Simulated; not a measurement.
**Relaxing NbP₂**

Theory: DFT PBE, scalar-relativistic, plane waves, PAW. Cutoff 420 eV, Γ-centred k mesh, Gaussian smearing, no spin polarisation in the final step.

The start puts NbP₂ on the fluorite structure type (Fm-3m, No. 225), with Nb in place of Ca, P in place of F, at a guessed volume.

```
Nb P
1.0
     0.00000    2.88753    2.88753
     2.88753    0.00000    2.88753
     2.88753    2.88753    0.00000
Nb P
1 2
Direct
  0.00000 0.00000 0.00000
  0.25000 0.25000 0.25000
  0.75000 0.75000 0.75000
```

Cell and atoms relax at zero pressure; the relaxation can't lower the symmetry of the start. After a coarse first stage the cell is made exact in the group found at 0.06 Å.

The zero of energy is the elements' standard structures at the same level; no fitted shifts are applied.

Task: What does it relax into?

Result: It keeps Fm-3m (No. 225). The result has the fluorite structure. Conventional cell: a = 6.030 Å. Around Nb lie 8 P at 2.61 Å; P has 4 Nb at 2.61 Å and 6 P at 3.02 Å.

```xyz
3
Lattice="0.0000 3.0151 3.0151 3.0151 0.0000 3.0151 3.0151 3.0151 0.0000" Properties=species:S:1:pos:R:3 pbc="T T T"
Nb    0.0000    0.0000    0.0000
P     1.5076    1.5076    1.5076
P     4.5227    4.5227    4.5227
```

Task: What are its volume, energy, density and gap?

Result: The volume per atom is 18.27 Å³. The density is 4.69 g/cm³, the energy over the elements is -0.04 eV/atom and the gap on the 14×14×14 mesh is 0 eV (a metal).

The final run used a 14×14×14 mesh on its 3-atom cell and 0.10 eV smearing. For metals, differences of a few meV/atom aren't resolved. A structure relaxed within its symmetry needn't be a true minimum.

Timing: 5 timed runs behind this needed 1.7 to 7.8 s of wall time each (median 4.8 s), on one thread of Intel Xeon 6975P-C (Granite Rapids), where recorded. For example: PBE single point, 1.7 s; PBE cell relaxation (2 runs), 2.4 to 7.8 s each. Launch command of the longest: `dft run input.yaml --threads 1 --pin off --max-ram 2560MiB --backend cpu --events-out ev --progress --plain --runs-dir out`. The times give a sense of scale, and aren't a controlled comparison. Some hosts were shared, so the times are rough. The program was a development build.
